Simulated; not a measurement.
Theory: DFT PBE, scalar-relativistic, plane waves, PAW. All cells share a 420 eV cutoff and Γ-centred k meshes spaced at most about 0.3 Å⁻¹ (about 0.25 or finer for metals, 2π included). No spin polarisation.

Energies over the elements count from the elements' standard structures at the same level (N₂ as a molecule), with no fitted energy shifts. The references include grey tin and crystalline Hg.

These are static total energies at zero pressure. The comparison covers the computed candidates alone. These runs have no spin–orbit coupling, which can matter for Hg. Kohn–Sham gaps at this level usually fall short of measured ones. The missing spin–orbit coupling can work the other way here.

A search for Sn2HgBN3 gave 4 distinct relaxed structures. Coordination counts N atoms around B, Hg and Sn (those within 1.25 times the shortest such distance or 1.15 times the sum of covalent radii; a plus sign parts nearer from farther groups; the shortest distance is added where it is long for a bond). Cells relaxed within their symmetry can be saddle points.

Problem. What is the best candidate for Sn2HgBN3?

Solution. The one with space group C2 (No. 5), reached from: a relaxed cell, shaken at random and relaxed again. It has a = 9.047 Å, b = 5.225 Å, c = 7.806 Å, β = 112.2°, 24.4 Å³/atom, a gap of 1.22 eV on the mesh. Sn has 3 N at 2.07 Å and 1 Hg at 2.78 Å; B has 3 N at 1.46 Å; around Hg lie 2 Sn at 2.78 Å; N on a site of symmetry 2 is surrounded by 1 B at 1.46 Å and 2 Sn at 2.07 Å; 1 more site not described. Its energy over the elements is −0.086 eV/atom. Whether it is stable depends on the other phases of the system, which aren't compared here. An observed structure of this formula, if there is one, may be missing.

```yaml
crystal:
  lattice:
    - [4.52347, -2.61251, 0.00000]
    - [4.52347, 2.61251, 0.00000]
    - [-2.94438, 0.00000, 7.22983]
  atoms:
    - { symbol: Sn, position: [0.29929, 0.44290, 0.61568] }
    - { symbol: Sn, position: [0.55710, 0.70071, 0.38432] }
    - { symbol: B, position: [0.92862, 0.07138, 0.50000] }
    - { symbol: Hg, position: [0.42805, 0.57195, 0.00000] }
    - { symbol: N, position: [0.64914, 0.35086, 0.50000] }
    - { symbol: N, position: [0.20867, 0.07126, 0.50077] }
    - { symbol: N, position: [0.92874, 0.79132, 0.49923] }
```

Problem. How much higher is the P-62m structure with 31.8 Å³/atom and coordination Sn 3, Hg 6 from 4.2 Å, B 3 (reached from: random cell)?

Solution. 0.43 eV/atom. It has no gap on its mesh.

Problem. How much higher is the Amm2 structure with 14.6 Å³/atom and coordination Sn 2+2, Hg 2, B 3 (reached from: K2PdBrCl3 type (Amm2))?

Solution. 0.34 eV/atom. It has no gap on its mesh.
